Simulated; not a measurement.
**CsCl: the band gap up the ladder of functionals**

The task here is to estimate one member of a computed series from the others.

Code: an electronic-structure code. PAW datasets, plane waves. The cell comes from a prototype generator: it can be a known phase or a hypothetical one. Spin polarisation is off.

## The system as given

The cell was relaxed beforehand with r2SCAN.

In-plane lattice: a = 5.708 Å, b = 5.708 Å, γ = 120.0°; thickness between the outer nuclei 0.00 Å. Near Cs stand 3 Cl at 3.30 Å; near Cl stand 3 Cs at 3.30 Å.

The structure in full:

```
CELL_PARAMETERS angstrom
5.70801 0.00000 0.00000
-2.85400 4.94328 0.00000
0.00000 0.00000 24.60000
ATOMIC_POSITIONS crystal
Cs 0.33333 0.66667 0.33343
Cl 0.66667 0.33333 0.33324
```
The sheet repeats along a and b alone.

Set-up of the first run:

input.yaml reads:

```yaml
crystal:
  lattice:
    - [5.708009275, 0.0, 0.0]
    - [-2.8540046375, 4.9432810372, 0.0]
    - [0.0, 0.0, 24.6]
  atoms:
    - { symbol: Cs, position: [0.3333333333, 0.6666666667, 0.3334301648] }
    - { symbol: Cl, position: [0.6666666667, 0.3333333333, 0.3332365019] }
  periodic: [true, true, false]
kpoints:
  mp_grid: { grid: [6, 6, 1] }
  band_path:
    path:
      - [0, 0, 0]
      - [0.5, 0, 0]
      - [0.3333333333333, 0.3333333333333, 0]
      - [0, 0, 0]
    npoints: 10
hamiltonian:
  xc: pbe
scf:
  occupations: { method: fermi_dirac, width: 0.02 }
  n_extra_bands: 4
output:
  forces: true
  stress: true
  eigenvalues: true
```

Command:

```bash
> dft run input.yaml --threads 2 --pin off --max-ram 20275MiB --backend cpu --events-out ev --progress --plain --runs-dir out
```

Steps of the session up to this table: PBE band path; Single point with r2SCAN; Single point with HSE06; PBE+SOC; PBE0 at the same geometry; Single point with LDA; Single point with HSE06+SOC; LC-ωPBE; Hartree-Fock at the same geometry.

One of the session's tables, all rows but one given; the rest of the session is left out.

| level | gap (eV) |
| --- | --- |
| PBE | 4.36 |
| r2SCAN | ? |
| HSE06 | 5.47 |
| PBE+SOC | 4.34 |
| PBE0 | 6.16 |
| LDA | 4.40 |
| HSE06+SOC | 5.45 |
| LC-ωPBE | 9.78 |
| Hartree-Fock | 10.11 |

Q: Estimate the row for r2SCAN from the others.

The run gave: gap (eV): 5.16. In the column «gap (eV)» it lies between LDA (4.40) and HSE06+SOC (5.45).

Meshes: PBE 6×6×1, r2SCAN 6×6×1, HSE06 6×6×1, PBE+SOC 6×6×1, PBE0 6×6×1, LDA 6×6×1, HSE06+SOC 6×6×1, LC-ωPBE 6×6×1, Hartree-Fock 6×6×1.

What this shows: The gap runs from 4.34 eV (PBE+SOC) to 10.11 eV (Hartree-Fock). Against HSE06, PBE is short by 1.11 eV, at 80 % of it, and r2SCAN 94 %. PBE0 lies 0.69 eV above HSE06, which differs from it by screening the long-range exchange.

Limits of these values: Warnings in the runs' records: stress scf threshold loose, stress exchange threshold loose, xc potential rough in thin density.

Time and hardware: 9 timed runs behind this (inputs of 2 atoms) needed 3.8 s to 2.3 min of wall time each (median 52 s), on 2 threads of AMD EPYC 7R13 (Zen 3), plus one NVIDIA H100 GPU for 6 of the runs. Of these: LDA single point, 3.8 s on 2 threads; PBE band structure, 7.5 s on 2 threads; r2SCAN single point, 13 s on 2 threads; HSE06 single point, 52 s on one NVIDIA H100 GPU, with 2 threads; PBE0 single point, 77 s on one NVIDIA H100 GPU, with 2 threads; LC-wPBE single point, 88 s on one NVIDIA H100 GPU, with 2 threads. Each time covers all that its run computed. The hosts were shared, so the times are rough. The program was a development build.
